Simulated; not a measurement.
**Relaxation: YSi2Ru2**

Launch command:

```bash
dft run input.yaml --threads 2 --pin off --max-ram 2560MiB --backend cpu --events-out ev --progress --plain --runs-dir out
```

The input file (plane waves):

```yaml
crystal:
  lattice:
    - [0.0, 4.150854, 0.0]
    - [4.150854, 0.0, 0.0]
    - [2.075427, 2.075427, -4.863507]
  atoms:
    - { symbol: "Y", position: [0.0, 0.0, 0.0] }
    - { symbol: Ru, position: [0.75, 0.25, 0.5] }
    - { symbol: Ru, position: [0.25, 0.75, 0.5] }
    - { symbol: Si, position: [0.375, 0.375, 0.25] }
    - { symbol: Si, position: [0.625, 0.625, 0.75] }
  symmetry: { tolerance: 0.0003 }
kpoints:
  mp_grid: { grid: [7, 7, 7], shift: [0, 0, 0] }
magnetization:
  spin_polarized: false
scf:
  occupations: { method: fermi_dirac }
  lower_state_search: "off"
hamiltonian:
  pseudopotentials: { kind: paw }
  xc: pbe
basis:
  ecutwfc: 420
  fft_grid_basis: typed
relax:
  max_steps: 40
  cell: { p_target: 0.0 }
output:
  forces: true
  stress: true
  eigenvalues: true
  bader: true
  populations: true
  elf: true
  write_potential: true
  volumetric_format: npy
  dos:
    e_range: [-12, 8]
    de: 0.05
    projected: { site_lists: { Ru: [Ru], Si: [Si], "Y": ["Y"] } }
  write_density: true
checkpoint:
  read: saved_state
```

Origin of the cell: a known structure type with other elements, at an estimated volume, so it need not be a known compound.

The smearing width isn't typed, so it takes its default of 0.1 eV.

The saved state is a converged single point of the same cell.

Steps («new basis» is an SCF on plane waves selected anew at the same cell):

```tsv
step	ΔF (meV/atom)	max force component (eV/Å)	P (GPa)	volume (Å³)	SCF iterations	step was
1	0.0	0.890	-1.54	83.80	6	accepted
2	-9.8	0.346	-0.28	83.51	6	accepted
3	-11.3	0.009	-0.08	83.76	6	accepted
4	-11.3	0.002	0.04	83.70	6	accepted
5	-11.3	0.002	0.04	83.70	8	new basis
```

The starting structure.

Space group I4/mmm (No. 139); the run's cell has a = 4.151 Å, b = 4.151 Å, c = 5.681 Å, α = 68.57°, β = 68.57°, γ = 90.00°. Shortest distances: Ru–Si 2.41 Å, Si–Si 2.43 Å, Ru–Ru 2.94 Å, Si–Y 3.18 Å, Ru–Y 3.20 Å.

The relaxed structure.

Space group I4/mmm (No. 139); the run's cell has a = 4.175 Å, b = 4.175 Å, c = 5.637 Å, α = 68.26°, β = 68.26°, γ = 90.00°. Shortest distances: Ru–Si 2.38 Å, Si–Si 2.52 Å, Ru–Ru 2.95 Å, Ru–Y 3.18 Å, Si–Y 3.21 Å.

```yaml
crystal:
  lattice:
    - [0.00000, 4.17504, 0.00000]
    - [4.17504, 0.00000, 0.00000]
    - [2.08752, 2.08752, -4.80195]
  atoms:
    - { symbol: Y, position: [0.00000, 0.00000, 0.00000] }
    - { symbol: Ru, position: [0.75000, 0.25000, 0.50000] }
    - { symbol: Ru, position: [0.25000, 0.75000, 0.50000] }
    - { symbol: Si, position: [0.36858, 0.36858, 0.26283] }
    - { symbol: Si, position: [0.63142, 0.63142, 0.73717] }
```

```
Free energy lowered by                                                                 : 11.3 meV/atom
Volume change                                                                          : -0.11 %
Final pressure                                                                         : 0.04 GPa
Relaxation steps listed                                                                : 5
Formation energy (elements under the same functional, gases as molecules, uncorrected) : -0.901 eV/atom
```

Caveats: no moments, though an odd count or open d shells may carry them; the relaxation held the start's symmetry, so the end may be a saddle point.

Time: 44 s on 2 threads of Arm Neoverse V1, on a shared host, peak memory 0.43 GiB, from a saved density.
